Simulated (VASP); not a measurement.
Here is a VASP 6.6.1 calculation.

File INCAR:

```
SYSTEM = GaSe
ALGO = Normal
EDIFF = 1E-7
EDIFFG = -0.002
ENCUT = 520
GGA = PS
IBRION = 2
ISIF = 3
ISMEAR = 0
IVDW = 12
LASPH = .TRUE.
LCHARG = .FALSE.
LREAL = .FALSE.
LWAVE = .FALSE.
NELM = 60
NSW = 80
PREC = Accurate
PSTRESS = 48.0
SIGMA = 1.0
```

Contents of KPOINTS:

```
k-points
0
G
  12 12 12
  0 0 0
```

File POSCAR:

```
GaSe                                    
1.0
    0.0000000000      2.5811797486      2.5811797486
    2.5811797486      0.0000000000      2.5811797486
    2.5811797486      2.5811797486      0.0000000000
  Ga              Se            
     1     1
Direct
     0.0000000000000000    0.0000000000000000    0.0000000000000000
     0.5000000000000000    0.5000000000000000    0.5000000000000000
```

Potentials or basis: VASP PAW PBE potentials, release 64 (Ga_d, Se).

Launch:

```console
$ cat potpaw_PBE.64/Ga_d/POTCAR potpaw_PBE.64/Se/POTCAR > POTCAR
$ mpirun -np 1 vasp_std > vasp.out
```

(1) Predict the relaxed cell.

(2) Predict the space group after relaxing (to 0.05 Å).

(3) Estimate the dispersion energy per atom.

Results:

(1) a = 3.732 Å, b = 3.732 Å, c = 3.732 Å, α = 60.00°, β = 60.00°, γ = 60.00°.

(2) Fm-3m (No. 225).

(3) -0.357 eV.

Caveat: the cell is relaxed towards a set pressure, so the enthalpy falls and the energy may rise.

Time and hardware: the PBEsol+D3(BJ) cell relaxation behind this (2 atoms in its input) needed 45 s on one MPI rank of Intel Xeon Platinum 8488C (Sapphire Rapids). The host was shared with other jobs, which can slow a run.
